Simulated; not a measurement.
Theory: DFT PBE, scalar-relativistic, plane waves, PAW. Settings: cutoff 420 eV, Γ-centred meshes spaced at most about 0.3 Å⁻¹, and about 0.25 Å⁻¹ or finer for metals (2π included), Gaussian smearing. No spin polarisation.

All energies are static (0 K, no zero-point motion).

Compare these two cells of Ba3Bi2, each relaxed at this level.

A.

```yaml
crystal:
  lattice:
    - [9.76794, 0.00000, 0.00000]
    - [0.00000, 9.76794, 0.00000]
    - [0.00000, 0.00000, 4.65461]
  atoms:
    - { symbol: Ba, position: [0.86618, 0.63382, 0.00000] }
    - { symbol: Ba, position: [0.13382, 0.36618, 0.00000] }
    - { symbol: Ba, position: [0.63382, 0.13382, 0.00000] }
    - { symbol: Ba, position: [0.36618, 0.86618, 0.00000] }
    - { symbol: Ba, position: [0.50000, 0.50000, 0.50000] }
    - { symbol: Ba, position: [0.00000, 0.00000, 0.50000] }
    - { symbol: Bi, position: [0.66812, 0.83188, 0.50000] }
    - { symbol: Bi, position: [0.33188, 0.16812, 0.50000] }
    - { symbol: Bi, position: [0.83188, 0.33188, 0.50000] }
    - { symbol: Bi, position: [0.16812, 0.66812, 0.50000] }
```

B.

```yaml
crystal:
  lattice:
    - [5.02160, 0.00000, 0.00000]
    - [0.00000, 5.02160, 0.00000]
    - [0.00000, 0.00000, 9.63742]
  atoms:
    - { symbol: Ba, position: [0.00000, 0.50000, 0.35918] }
    - { symbol: Ba, position: [0.50000, 0.00000, 0.64082] }
    - { symbol: Ba, position: [0.50000, 0.50000, 0.00000] }
    - { symbol: Bi, position: [0.50000, 0.00000, 0.26432] }
    - { symbol: Bi, position: [0.00000, 0.50000, 0.73568] }
```

Question: Which is lower in energy, and by how much?

Answer: B is lower, by 15 meV/atom. A has space group P4/mbm (No. 127), 44.4 Å³/atom and no gap on its mesh; B has space group P-4m2 (No. 115), 48.6 Å³/atom and no gap. Counting all near atoms (those within 1.25 times the shortest distance at each site; a plus sign parts nearer from farther groups; a slash parts the counts of unlike sites), A has Ba 7+4/4+8, Bi 8 and B has Ba 4+4/5+6, Bi 7. The lower one is the more open, so pressure narrows the difference. Both come from invented guesses. The lowest form computed isn't among them: it has space group P-3m1 (No. 164), 47.4 Å³/atom and lies 37 meV/atom below the best shown.

For metals, differences of a few meV/atom aren't resolved. Spin–orbit coupling, which can matter for Bi, is left out. Cells relaxed within their symmetry can be saddle points. Some structure types and database cells were kept out of the candidates from the start, so a known form may be missing.
